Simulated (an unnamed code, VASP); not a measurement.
# BC62: VASP beside the unnamed code

Aim: how closely do two programs agree when they are given the same cell, functional and k mesh? The cell is taken from a series of runs on this material, whose earlier steps may have relaxed, scaled, displaced or heated it; both programs get it as it stands.

Main program and level: unnamed code; plane waves, with VASP 6.6.1 beside it; HSE06.

In doubt: a hybrid run on one k-point, which bears on gaps, levels and energies.

## (1) Starting point

The cell holds 63 atoms: 62 C and 1 B. Cell: a = 7.063 Å, b = 7.063 Å, c = 7.063 Å, α = 90.0°, β = 90.0°, γ = 90.0°. It derives from C (C (Fd-3m)). Nearest the centre at fractional (0.438, 0.438, 0.562): B63 at 0.75 Å, C12 at 1.92 Å, C41 at 1.93 Å, C26 at 1.93 Å, C37 at 1.98 Å, C22 at 1.99 Å, C59 at 1.99 Å, C33 at 2.62 Å. The cell carries charge −1.

## (2) the unnamed code: single point, HSE06

The unnamed code runs on its default PAW (the set named soft_2) files.

With cell and atoms fixed, the geometry can't cause a difference; cores, projectors, grids and the points listed under the comparison can.

The input, input.yaml:

```yaml
crystal:
  lattice:
    - [7.06345877, 0.0, 0.0]
    - [0.0, 7.06345877, 0.0]
    - [0.0, 0.0, 7.06345877]
  atoms:
    - { symbol: C, position: [-0.00032483495, -1.988533e-05, 0.00070158628] }
    - { symbol: C, position: [-0.0010826022, 0.24954916499, 0.24958944943] }
    - { symbol: C, position: [0.24925754831, -0.00078509834, 0.24960272759] }
    - { symbol: C, position: [0.25075489048, 0.25104364338, -0.00074504284] }
    - { symbol: C, position: [0.12484395856, 0.12513491789, 0.12461645027] }
    - { symbol: C, position: [0.12284754768, 0.37469303522, 0.3728416623] }
    - { symbol: C, position: [0.37440176705, 0.12314879553, 0.37285224422] }
    - { symbol: C, position: [0.37490334994, 0.3751951052, 0.1262649907] }
    - { symbol: C, position: [0.00023909918, 0.00052795054, 0.50049558386] }
    - { symbol: C, position: [0.00112723045, 0.25105271797, 0.7496233926] }
    - { symbol: C, position: [0.25075528114, 0.00142097336, 0.7496382358] }
    - { symbol: C, position: [0.25140979224, 0.25171142042, 0.49176094966] }
    - { symbol: C, position: [0.12640469501, 0.12669657688, 0.6243151921] }
    - { symbol: C, position: [0.12640551995, 0.37636245148, 0.87397476454] }
    - { symbol: C, position: [0.3760750055, 0.12669190673, 0.873987181] }
    - { symbol: B, position: [0.37627287629, 0.37659132325, 0.62408075368] }
    - { symbol: C, position: [0.0002436218, 0.50018383034, 0.00014964906] }
    - { symbol: C, position: [-0.00214796721, 0.74912893177, 0.2515505932] }
    - { symbol: C, position: [0.24737406716, 0.50084689711, 0.24979554612] }
    - { symbol: C, position: [0.24925610247, 0.75108380431, 0.00146923961] }
    - { symbol: C, position: [0.12280204928, 0.6248025322, 0.12482319843] }
    - { symbol: C, position: [0.12280170865, 0.87585502807, 0.37587397219] }
    - { symbol: C, position: [0.36186981159, 0.62929144619, 0.37140047848] }
    - { symbol: C, position: [0.37384593504, 0.87488319111, 0.12580348707] }
    - { symbol: C, position: [-0.0010539719, 0.49979013474, 0.50089006288] }
    - { symbol: C, position: [-0.00108437778, 0.75109039326, 0.75113606949] }
    - { symbol: C, position: [0.25141585689, 0.50892387968, 0.7489533056] }
    - { symbol: C, position: [0.24737068139, 0.75089109987, 0.49984117632] }
    - { symbol: C, position: [0.12284573131, 0.62784063736, 0.62598540513] }
    - { symbol: C, position: [0.12484433826, 0.87606650539, 0.8755469711] }
    - { symbol: C, position: [0.37439596309, 0.62783191449, 0.87752657336] }
    - { symbol: C, position: [0.37490366268, 0.87441774043, 0.62548981394] }
    - { symbol: C, position: [0.49990163556, 0.00052856331, 0.00015968833] }
    - { symbol: C, position: [0.5005559391, 0.24766448474, 0.24978999461] }
    - { symbol: C, position: [0.74884552108, -0.00185681779, 0.25155687368] }
    - { symbol: C, position: [0.75078940189, 0.24955252684, 0.0014596987] }
    - { symbol: C, position: [0.62452380257, 0.12308935495, 0.12482050474] }
    - { symbol: C, position: [0.62903838447, 0.36213658576, 0.3713457285] }
    - { symbol: C, position: [0.87557751099, 0.12308593411, 0.37587229487] }
    - { symbol: C, position: [0.87459721283, 0.37413857661, 0.12578207823] }
    - { symbol: C, position: [0.49949040966, -0.00074694537, 0.50090024952] }
    - { symbol: C, position: [0.50862570951, 0.25172964635, 0.74895169314] }
    - { symbol: C, position: [0.75078083599, -0.0007808934, 0.75112981007] }
    - { symbol: C, position: [0.75060130797, 0.24766541703, 0.4998300792] }
    - { symbol: C, position: [0.62753503441, 0.12315972709, 0.62598711242] }
    - { symbol: C, position: [0.62753940808, 0.37469981436, 0.87752822838] }
    - { symbol: C, position: [0.87576702129, 0.12514254792, 0.8755335376] }
    - { symbol: C, position: [0.8741217641, 0.37520324964, 0.6254823779] }
    - { symbol: C, position: [0.49948753387, 0.49978372196, 0.00142864268] }
    - { symbol: C, position: [0.49739214606, 0.74676187267, 0.25392517011] }
    - { symbol: C, position: [0.74647510243, 0.49768437316, 0.25390330871] }
    - { symbol: C, position: [0.74883574357, 0.74913036483, 0.00254431143] }
    - { symbol: C, position: [0.6229223653, 0.62321955221, 0.12822426619] }
    - { symbol: C, position: [0.62293011486, 0.87245967884, 0.37746471854] }
    - { symbol: C, position: [0.87215581079, 0.62322489572, 0.37745531735] }
    - { symbol: C, position: [0.87373267062, 0.87402415452, 0.12665977603] }
    - { symbol: C, position: [0.50055331914, 0.75089787731, 0.75302315596] }
    - { symbol: C, position: [0.75060670794, 0.50085375723, 0.75302327769] }
    - { symbol: C, position: [0.74647427307, 0.74677494576, 0.50300086122] }
    - { symbol: C, position: [0.62904615013, 0.62934623999, 0.63856296739] }
    - { symbol: C, position: [0.62451483458, 0.8758636884, 0.87759762109] }
    - { symbol: C, position: [0.87557788402, 0.62481187848, 0.8776028092] }
    - { symbol: C, position: [0.87459294492, 0.87489783552, 0.62654762362] }
  host:
    repeats: [2, 2, 2]
    atoms:
      - { symbol: C, position: [0.0, 0.0, 0.0] }
      - { symbol: C, position: [0.0, 0.5, 0.5] }
      # ... 6 more atoms of the perfect host
total_charge: -1
basis:
  ecutwfc: 420
  xc_grid: 2
hamiltonian:
  xc: hse06
kpoints:
  mp_grid: { grid: [1, 1, 1] }
magnetization:
  spin_polarized: true
  initial_magnetization: 2
  spin_locking: { lock_magnetization: hard }
scf:
  occupations: { method: fermi_dirac, width: 0.01 }
  max_iter: 100
  n_extra_bands: 16
  lower_state_search: "off"
output:
  forces: true
checkpoint:
  read: "../exc.ground.qm1_M2.run"
  write: "../exc0_qm1_M2.ground.lm0.6.run"
  compress: false
  write_wavefunctions: false
  write_every: 100000
```

Run with:

```bash
$ dft run input.yaml --threads 4 --pin off --max-ram 11304MiB --backend cpu --events-out ev --progress --plain --runs-dir out
```

Numbers of over 12 decimals in the logs are rounded to 6 here.

Output:

```text
Warning: at least one further symmetry operation maps every atom of the structure, as the run holds it, onto an atom to within 2.06e-5 (fractional), and is not used: no operation is sought that the atoms, as the run holds them, miss by more than 2.00e-5, twice crystal.symmetry.tolerance (1.0e-5). The run uses 1 unitary operations. The run imposes no operation that its atoms and lattice do not hold. Figures that only  [...]
Warning: the band count 143 (scf.n_extra_bands) hosts the net moment |M| = 2.0000 μB (N_el = 252) but caps the reachable moment at 2·n_bands − N_el = 34.0000 μB, below the 190 bands that the automatic rule leaves for it — a moment growing past the seed, or the majority channel's smearing tail, pins there with fewer empty majority states than that count leaves; raise or omit scf.n_extra_bands unless the cap is intended
Warning: checkpoint.read: the run can stay near the saved state's solution: 63 site(s) moved relative to the saved geometry (max |Δs| = 2.860e-3 fractional); the SCF starts from the saved state under `checkpoint.density_extrapolation: transplant`, in force with no word given; its orbitals are not used off its sites. A run without `checkpoint.read` takes nothing of the state. A lower free energy from it at the same positions (and U, V and field ramp, if any), with starting moments typed, shows a solution that this start missed, and an equal or higher one rules none out (checkpoint.read, Limitations, in the input reference)
scf.n_extra_bands = 16 over 127 filled bands (N_el = 252.0): the run solves 143 bands
exact exchange: scf.exx.singularity resolves to wigner_seitz, which cuts the screened interaction at the faces of the exchange supercell's Wigner-Seitz cell, so that each pair interacts once, at the shortest of its separations (the periodic images that this leaves out come, for a point-like exchange hole, to about 0.131 eV on a filled level). The cut falls within the interaction's reach, and what an exchange supercel [...]
Engine: dft, aarch64-unknown-linux-gnu
Pseudopotentials: kind: paw
Pseudopotential: C, paw, valence charge 4, recommended cutoff 420 eV (normal), C.paw
Pseudopotential: B, paw, valence charge 3, recommended cutoff 420 eV (normal), B.paw
Functional definition: HSE06
  parameter a = 0.25
  parameter omega = 0.11/bohr
  exchange = pbe_x - a*pbe_x_sr(omega) + a*exact_x_sr(omega)
  correlation = pbe_c
Crystal: 63 atoms, lattice volume = 352.413 Å³
Basis set: ecut = 420 eV, 6931 PW (Γ), exchange–correlation on 96×96×96 points (8 copies of the dense FFT grid, shifted against one another)
Bands: 143, of which v1, the nominal top of the filled ones, is band 126 counted from 1 (125 counted from 0)
Symmetry: 1 space group operations
Space group: P1 (ITA 1), of the structure as read, at distance tolerance 7.1e-5 Å
Magnetic group: BNS 1.1 (UNI 1), of the structure as read, at distance tolerance 7.1e-5 Å
k-points: 1
Non-local potential: C, projectors of the file, l = 0: 2, l = 1: 2, l = 2: 1
Non-local potential: B, projectors of the file, l = 0: 2, l = 1: 2, l = 2: 1
PAW form: soft (Blöchl's): semilocal exchange-correlation on the pseudo side does not see the compensation charge
PAW frozen core: C, regenerated for the run's functional, and the local potential with it (the file was generated under x = pbe(κ = 0.804, μ = 0.219515), c = pbe(β = 0.066725))
[...]
Free energy (F): -15685.758840 eV
Frozen-core exchange: fock
Harris-Foulkes:  -15685.758840 eV  (|F-HF|=5.20e-10)
Internal energy: -15685.758840 eV  (E = F + TS)
E sigma→0 (E₀):  -15685.758840 eV
Fermi energy:    15.495181 (↑ 16.154949, ↓ 14.697011) eV
--- Per-component energies (eV) ---
  E_band       = 763.646157
  E_kinetic    = 5864.639340
  E_local      = -3999.155926  (includes V_loc(G=0)·N_el)
  E_nonlocal   = 1648.769008
  E_hartree    = 932.286706
  E_xc         = -2494.557450
  E_vxc        = -3064.916782  (∫ρ·V_xc dr)
  E_exx        = -580.710257  (= α·E_x^exact, valence–valence)
  E_paw        = -6244.506600  (= ΣΔE_a)
  E_vpaw       = -388.842910  (= ΣTr[D̂ρ^β])
  E_aug_tail   = 0.000443  (compensation charges beyond the density's cutoff)
  E_ewald      = -10811.444017
  E_core_change = -1.080088  (= ΣΔE_core)
  E_smearing   = -0.000000  (= −TS)
  E_closure    = 0.000001  (closes the sum)
  E_deformation_potential = -21.904831  (in the stress; not in F)
  Σ components = -15685.758840   (vs F -15685.758840, Δ=-1.82e-12)
--- Forces (eV/Å), atoms counted from 1 ---
  atom   1  C     -0.00815999    -0.01086760     0.01062562
  atom   2  C     -0.04302933     0.01939015     0.00934402
  atom   3  C      0.01939230    -0.04511552     0.00747658
  atom   4  C     -0.00450706    -0.00426487    -0.00377432
  atom   5  C      0.03639564     0.03753027    -0.01631124
  atom   6  C      0.06756020    -0.01649417     0.07759503
  atom   7  C     -0.01738538     0.06775646     0.07601072
  atom   8  C      0.00786873     0.00794736    -0.12721743
  atom   9  C     -0.16207226    -0.16285162     0.19971098
  atom  10  C      0.00470555    -0.00589677     0.00605482
  atom  11  C     -0.00464834     0.00504779     0.00436840
  atom  12  C     -0.24008135    -0.24066058     0.42265328
  atom  13  C     -0.00948545    -0.00920880    -0.27229196
  atom  14  C     -0.00893148     0.27301020     0.00981694
  atom  15  C      0.27278606    -0.00680368     0.00799418
  atom  16  B     -0.00536689    -0.00710673     0.00793566
  atom  17  C     -0.16241837    -0.19914932     0.16321392
  atom  18  C     -0.03745899    -0.03752162     0.03722708
  atom  19  C      0.19961274    -0.27361855     0.27025883
  atom  20  C      0.01961384    -0.00898308     0.04427147
  atom  21  C      0.03714097     0.24211923    -0.08098767
  atom  22  C      0.03656199     0.08213433    -0.24035019
  atom  23  C      0.29201410     0.44035478    -0.44192003
  atom  24  C      0.02327018     0.08046737    -0.08090279
[...]
atom  56  C      0.06224264     0.06284508    -0.06297695
  atom  57  C     -0.27248949    -0.26991211    -0.19873458
  atom  58  C     -0.27049790    -0.27226083    -0.19904036
  atom  59  C     -0.08277900    -0.08336036     0.12361728
  atom  60  C      0.43751218     0.43585826    -0.29750091
  atom  61  C      0.24072616     0.08134006    -0.03710707
  atom  62  C      0.07945254     0.24041898    -0.03859110
  atom  63  C      0.08017786     0.07909641    -0.02432365
  max |Σ_I F_I| component: 1.02e-5 eV/Å
--- Band table (eV) ---
  k-point 0 ↑: bands = [... 122 lower, 12.0976, 12.0977, 12.5522, 14.1639, 14.1642, 18.1389]
  k-point 0 ↓: bands = [... 122 lower, 12.4716, 12.4717, 12.5747, 16.8262, 16.8265, 18.2361]
  guard bands above this table: 15 of the run's 143 bands. The solve was not asked for them (output.publish_guard_bands: true or output.eigenvalues: true publishes all)
```

It took 43 s on 4 threads of Arm Neoverse V1, shared host; peak memory 0.8 GiB.

(Part 1 of 2 ends here.)

[Lines on the potential files, build, host, timing and source positions are cut from VASP's logs without a mark.]

[Logs are printed without paths, hosts, clocks, repeated set-up lines and the standing remarks that a program may print on its own settings, such as how far it seeks lower states.]

[Hosts, paths, dates, database ids (printed as entryN), source tags and the programs' standing remarks are cut or masked in the printed files.]

[VASP runs that did not converge can be left out without a line of their own.]
